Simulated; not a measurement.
**Structure optimisation: chromium, hcp**

The calculation used DFT, PBEsol, plane waves (420 eV) with PAW, scalar-relativistic. The PAW files were generated under PBE, with cores re-solved for the functional.

k-point mesh 14×14×8, Fermi-Dirac smearing 0.1 eV, no spin polarisation. Cell and atoms relax.

Starting structure:

```
Cr
1.0
     2.56926    0.00000    0.00000
    -1.28463    2.22504    0.00000
     0.00000    0.00000    4.19560
Cr
2
Direct
  0.33333 0.66667 0.25000
  0.66667 0.33333 0.75000
```

**Question.** What cell does the relaxation end in?

**Answer.** P6_3/mmc with a = 2.460 Å, c = 4.386 Å (c/a = 1.783); 11.50 Å³ per atom against 11.99 at the start (-4.1 %).

**Question.** How much energy does the relaxation gain?

**Answer.** 54.3 meV per atom.

Spin polarisation is off here; a magnetic state may lie lower.

The PBEsol relaxation behind this (2 atoms in its input) took 11 s (wall time) on 2 threads of Arm Neoverse V2. The host was shared, and the program was a development build.
